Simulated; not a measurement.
## Single run: AgTeAs

Input:

```yaml
crystal:
  lattice:
    - [7.51328116, -0.00850756, -0.00043999]
    - [-3.76400824, 6.51597054, -0.00540664]
    - [-0.0002604, -0.0038512, 4.44847188]
  atoms:
    - { symbol: Ag, position: [0.248243, 0.008147, 0.990765] }
    - { symbol: Ag, position: [0.759791, 0.727099, 0.093865] }
    - { symbol: Ag, position: [0.029841, 0.233604, 0.994243] }
    - { symbol: Te, position: [0.600468, 0.982105, 0.45031] }
    - { symbol: Te, position: [0.460009, 0.455931, 0.469334] }
    - { symbol: Te, position: [0.963574, 0.562693, 0.436624] }
    - { symbol: As, position: [0.407755, 0.761788, 0.997396] }
    - { symbol: As, position: [0.666699, 0.28947, 0.979992] }
    - { symbol: As, position: [0.993948, 0.986321, 0.486036] }
kpoints:
  mp_grid: { grid: [3, 3, 4], shift: [0.5, 0.0, 0.0] }
magnetization:
  spin_polarized: false
scf:
  occupations: { method: fermi_dirac }
  max_iter: 100
hamiltonian:
  pseudopotentials: { kind: paw }
  xc: pbesol
  hubbard: { sites: [{ species: Te, l: f, u_eff: 4.0 }] }
basis:
  ecutwfc: 420
output:
  forces: true
  stress: true
  eigenvalues: true
```

The command:

```bash
dft run input.yaml --threads 1 --pin off --max-ram 2560MiB --backend cpu --events-out ev --progress --plain --runs-dir out
```

Origin of the cell: a known structure type with other elements, at an estimated volume, so it need not be a known compound.

Output:

```
Error: inconsistent input (hamiltonian.hubbard.sites[].l, hamiltonian.hubbard.sites[].shell): the file of Te doesn't list 4f, and it can't be added: PBE doesn't bind the shell 4f of the free atom, whose level lies at +1.11 eV. Type an atom or ion with it (hamiltonian.pseudopotentials.projection_atoms), take another file or name another shell
```

Q: What went wrong?

A: It holds a U on a shell that isn't there: `hamiltonian.hubbard` typed as { sites: [{ species: Te, l: f, u_eff: 4.0 }] }. The input was rejected before any iteration.

Run time: the run behind this (9 atoms in its input) lasted 0.29 s of wall time on one thread of Arm Neoverse V2. The host was shared, so the time is rough. The program was a development build.
